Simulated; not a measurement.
**CuAuS4, a cell with some sites substituted**

```yaml
crystal:
  lattice:
    - [4.02566, -0.00044, 0.00054]
    - [-0.00076, 6.94379, 0.00107]
    - [-0.43757, 0.00121, 7.53867]
  atoms:
    - { symbol: Au, position: [0.49645, 0.00053, 0.01255] }
    - { symbol: Au, position: [0.48453, 0.48414, 0.99182] }
    - { symbol: S, position: [0.11612, 0.26873, 0.67467] }
    - { symbol: S, position: [0.90083, 0.72379, 0.35288] }
    - { symbol: S, position: [0.43686, 0.02837, 0.68885] }
    - { symbol: S, position: [0.55395, 0.52491, 0.33571] }
    - { symbol: S, position: [0.57906, 0.98709, 0.30223] }
    - { symbol: S, position: [0.41136, 0.47490, 0.73105] }
    - { symbol: Cu, position: [0.97881, 0.24183, 0.35335] }
    - { symbol: Cu, position: [0.01650, 0.75005, 0.66864] }
    - { symbol: S, position: [0.17544, 0.24246, 0.07069] }
    - { symbol: S, position: [0.83622, 0.74989, 0.93961] }
```

The numbers come from plane-wave PAW DFT: PBE, no spin polarisation, 420 eV, 5×3×3 Γ-centred k points, fermi-dirac occupations (width 0.1 eV). Nothing was relaxed.

Metal or insulator? Give the gap.

The gap on the k mesh is 0.52 eV; the mesh may miss the band edges, so the true gap of this level can be smaller.

Is it stable against the elements?

0.26 eV an atom against the elements' usual phases (free molecules for gases, crystals otherwise, with no correction for O₂ or N₂), so at this geometry it isn't bound against them. Relaxing would lower it.

Which orbitals make up the band edges?

Within 0.7 eV of the edges, the states project mainly on S p (55 %) and Cu d (35 %) below the gap and on S p (66 %) and Au d (15 %) above it.

Is the cell too large or too small?

The pressure is 15.7 GPa (compression positive), so with the atoms held at these fractions the cell would first expand; the forces are large, so a full relaxation may end otherwise. The principal stresses 9.3, 16.7, 21.0 GPa differ, so its shape would change too.

Origin: a cell with some sites substituted, so it need not be a known compound. Caveats: an odd or shifted mesh can miss the band edges, so this level's true gap may be smaller; no spin-orbit coupling, which can shift this gap by tenths of an eV; atoms or cell far from equilibrium.

The run behind this (12 atoms in its input) needed 56 s of wall time on 2 threads (processor not recorded). The program was a development build.
